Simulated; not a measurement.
# Ru: settings compared

Input:

```yaml
crystal:
  lattice:
    - [1.368283, 2.369936, 0.0]
    - [-1.368283, 2.369936, 0.0]
    - [0.0, 0.0, 4.323598]
  atoms:
    - { symbol: Ru, position: [0.33333, 0.33334, 0.25] }
    - { symbol: Ru, position: [0.66666, 0.66667, 0.75] }
  symmetry: { tolerance: 0.0003 }
kpoints:
  mp_grid: { grid: [7, 7, 4], shift: [0, 0, 0] }
magnetization:
  spin_polarized: false
scf:
  occupations: { method: fermi_dirac }
hamiltonian:
  pseudopotentials: { kind: paw }
  xc: r2scan
basis:
  ecutwfc: 500
output:
  forces: true
  stress: true
  eigenvalues: true
  write_density: true
  write_potential: true
  elf: true
  volumetric_format: npy
```

Run with:

```bash
dft run input.yaml --threads 1 --pin off --max-ram 2560MiB --backend cpu --events-out ev --progress --plain --runs-dir out
```

Origin of the cell: a known structure type with other elements, at an estimated volume, so it need not be a known compound.

The smearing width isn't typed, so it takes its default of 0.1 eV.

Output of this run (shortened):

```
SCF iter   1: F=—  HF=-11781.326928 eV  Δρ=1.17e-2  dr2=1.08e-2  dr2_τ=1.32e-2  defer=6
SCF iter   2: F=—  HF=-11781.349520 eV  Δρ=6.65e-3  dr2=3.57e-3  dr2_τ=2.12e-4  defer=23
SCF iter   3: F=—  HF=-11781.352620 eV  Δρ=1.45e-3  dr2=4.44e-4  dr2_τ=7.68e-5  defer=23
SCF iter   4: F=—  HF=-11781.352585 eV  Δρ=3.34e-4  dr2=1.32e-5  dr2_τ=5.72e-6  defer=23
SCF iter   5: F=—  HF=-11781.352624 eV  Δρ=1.35e-4  dr2=1.73e-6  dr2_τ=1.47e-7  defer=23
SCF iter   6: F=-11781.352632 eV  HF=-11781.352632 eV  Δρ=2.35e-5  dr2=7.44e-8  dr2_τ=1.53e-8
SCF 1 converged in 6 iterations: F = -11781.352632 eV  dr2 = 7.44e-8
SCF converged after 6 iterations
Free energy (F): -11781.352632 eV
Harris-Foulkes:  -11781.352632 eV  (|F-HF|=4.06e-8)
Internal energy: -11781.267735 eV  (E = F + TS)
E sigma→0 (E₀):  -11781.310183 eV
Entropy (-TS):   -0.084897 eV (-42.448 meV/atom)
Fermi energy:    22.516940 eV
--- Per-component energies (eV) ---
  E_band       = -163.493799
  E_kinetic    = 1025.859943
  E_local      = -2581.410063  (includes V_loc(G=0)·N_el)
  E_nonlocal   = 685.746720
  E_hartree    = 828.887054
  E_xc         = -367.456654
  E_vxc        = -532.315112  (∫ρ·V_xc dr)
  E_paw        = -6957.675275  (= ΣΔE_a)
  E_vpaw       = -456.655439  (= ΣTr[D̂ρ^β])
  E_aug_tail   = 0.000195  (compensation charges beyond the density's cutoff)
  E_vtau       = 37.498405  (kinetic-family band-sum trace: ∫τ·v_τ [+ j·A + Jᵃ·Aᵃ] dr)
  E_ewald      = -4414.597743
  E_core_change = -0.621911  (= ΣΔE_core)
  E_smearing   = -0.084897  (= −TS)
  Σ components = -11781.352632   (vs F -11781.352632, Δ=0.00e0)
--- Forces (eV/Å), atoms counted from 1 ---
  atom   1  Ru     0.000000    -0.000000     0.000000
  atom   2  Ru     0.000000     0.000000     0.000000
  max |Σ_I F_I| component: 1.39e-17 eV/Å
--- Stress (GPa, compression-positive) ---
       -9.217206       0.000000       0.000000
       -0.000000      -9.217206       0.000000
        0.000000       0.000000     -14.853377
  P = ⅓ Tr σ = -11.0959 GPa (-110.959 kbar)
```

The same input was run again with these changes:

1. `magnetization` { spin_polarized: false } → { spin_polarized: true } (starts: flip); typed moments: none
2. `kpoints.mp_grid.shift` [0, 0, 0] → [0.5, 0.5, 0.5]; `scf.initial_density.chi_scale` default → 0.1
3. `kpoints.mp_grid.grid` [7, 7, 4] → [4, 4, 2]
4. `ecutwfc` default → 60; `scf.max_iter` default → 80

| run | end | SCF iterations | P (GPa) | max force component (eV/Å) | moment (μB) | ΔE(σ→0) (meV/atom) |
| --- | --- | --- | --- | --- | --- | --- |
| base | converged | 6 | -11.10 | 0.000 | – | 0 |
| 1 | converged | 13 | -11.10 | 0.000 | 0.00 | 0.00 |
| 2 | converged | 7 | -11.87 | 0.041 | – | -37.75 |
| 3 | converged | 6 | -15.18 | 0.000 | – | -217.17 |
| 4 | input refused | 0 | – | – | – | – |

Energies are compared only where functional, datasets, charge and starting cell are the same.

Not properties of the system: run 3 (too coarse or loose: `kpoints.mp_grid.grid` = [4, 4, 2]).

Caveats of the base run: no moments, though an odd count or open d shells may carry them; the k mesh is coarse if the cell is a metal.

Run 1: spin is on but no moment was typed.
Run 2: the k mesh keeps only part of the crystal's symmetry.

The base run ran for 3.1 s on 1 thread of Arm Neoverse V1, with other jobs on the host, peak memory 0.33 GiB, from the program's own first density.
